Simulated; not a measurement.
The calculation used DFT PBE, scalar-relativistic, plane waves, PAW. All cells share a 420 eV cutoff and Γ-centred k meshes spaced at most about 0.3 Å⁻¹ (2π included). No spin polarisation.

All energies are static (0 K, no zero-point motion).

Compare these two cells of La3YO6, each relaxed at this level.

A.

```
La Y O
1.0
     3.88002    0.00000    0.00000
    -1.94001    3.36019    0.00000
     0.00000    0.00000   12.22727
La Y O
3 1 6
Direct
  0.00000 0.00000 0.87256
  0.66667 0.33333 0.12773
  0.66667 0.33333 0.61158
  0.00000 0.00000 0.37139
  0.00000 0.00000 0.18878
  0.00000 0.00000 0.67270
  0.66667 0.33333 0.33285
  0.66667 0.33333 0.82115
  0.33333 0.66667 0.00762
  0.33333 0.66667 0.49363
```

B.

```
La Y O
1.0
     6.27267    0.00000    0.00000
    -3.13634    5.43229    0.00000
     0.00000    0.00000    6.46076
La Y O
3 1 6
Direct
  0.00000 0.00000 0.00000
  0.33333 0.66667 0.00000
  0.33333 0.66667 0.50000
  0.00000 0.00000 0.50000
  0.16285 0.83715 0.74289
  0.16285 0.83715 0.25711
  0.16285 0.32570 0.74289
  0.16285 0.32570 0.25711
  0.67430 0.83715 0.74289
  0.67430 0.83715 0.25711
```

Question: Which is lower in energy, and by how much?

Answer: A is lower, by 197 meV/atom. A has space group P3m1 (No. 156), 15.9 Å³/atom and a gap of 3.90 eV on its mesh; B has space group P-6m2 (No. 187), 22.0 Å³/atom and a gap of 1.65 eV. Counting O atoms around La and Y (those within 1.25 times the shortest such distance or 1.15 times the sum of covalent radii; a plus sign parts nearer from farther groups; a slash parts the counts of unlike sites), A has La 4+3/7, Y 4+3 and B has La 6, Y 6. The denser one is the lower, and pressure would at first widen the difference. In A, La on its first site has 4 O at 2.33–2.44 Å and 3 O at 2.78 Å; around Y lie 4 O at 2.23–2.29 Å, 3 O at 2.69 Å, 1 O at 3.68 Å and 6 La at 3.69–3.73 Å; around O on its first site lie 1 Y at 2.23 Å, 3 La at 2.36 Å, 3 O at 2.85 Å and 3 O at 3.15 Å; 7 more sites not described. In B, around La on its first site lie 6 O at 2.43 Å and 2 Y at 3.23 Å; Y has 6 O at 2.36 Å, 2 La at 3.23 Å and 3 La at 3.62 Å; O is surrounded by 1 Y at 2.36 Å and 3 La at 2.43–2.49 Å; 2 more sites not described. Both come from invented guesses. Checks on A: phonons real on a 2×2×1 q mesh, imaginary between its points (to 9i cm⁻¹, which can come from the interpolation).

Kohn–Sham gaps at this level usually fall short of measured ones. Cells relaxed within their symmetry can be saddle points.
